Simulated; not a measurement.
Theory: DFT PBE, scalar-relativistic, plane waves, PAW. All cells share a 420 eV cutoff and Γ-centred k meshes spaced at most about 0.3 Å⁻¹ (about 0.25 or finer for metals, 2π included). No spin polarisation.

Temperature and zero-point effects are left out.

Two forms of Cu₄Ru were relaxed alike.

A. Space group R-3m (No. 166), trigonal, a = 2.614 Å, c = 31.683 Å. Cu on its first site is surrounded by 12 Cu at 2.56–2.61 Å; around Cu on its second site lie 9 Cu at 2.56–2.61 Å and 3 Ru at 2.65 Å; around Ru lie 6 Ru at 2.61 Å and 6 Cu at 2.65 Å.

B. Space group P-3m1 (No. 164), trigonal, a = 2.634 Å, c = 20.926 Å. Cu on its first site has 12 Cu at 2.56–2.63 Å; Cu on its second site is surrounded by 12 Cu at 2.56–2.63 Å; Cu on its third site has 9 Cu at 2.57–2.63 Å and 3 Ru at 2.68 Å; Cu on its fourth site has 12 Cu at 2.56–2.63 Å; Ru has 9 Ru at 2.59–2.63 Å and 3 Cu at 2.68 Å.

Problem. Which is lower in energy, and by how much?

Solution. B is lower, by 52 meV/atom. A has Cu and Ru ordered on fcc sites, space group R-3m (No. 166), 12.5 Å³/atom and no gap on its mesh; B has Cu and Ru ordered on hcp sites, space group P-3m1 (No. 164), 12.6 Å³/atom and no gap. Even the lower one lies +0.08 eV/atom against the reference forms of the elements (uncorrected), so neither is stable at this level. Both come from invented guesses. The lowest form computed isn't among them: it has Cu and Ru ordered on fcc sites, space group P-3m1 (No. 164), 12.5 Å³/atom and lies 15 meV/atom below the best shown.

Cells relaxed within their symmetry can be saddle points. Some types were kept out of the candidates beforehand, so the set may lack a known form.
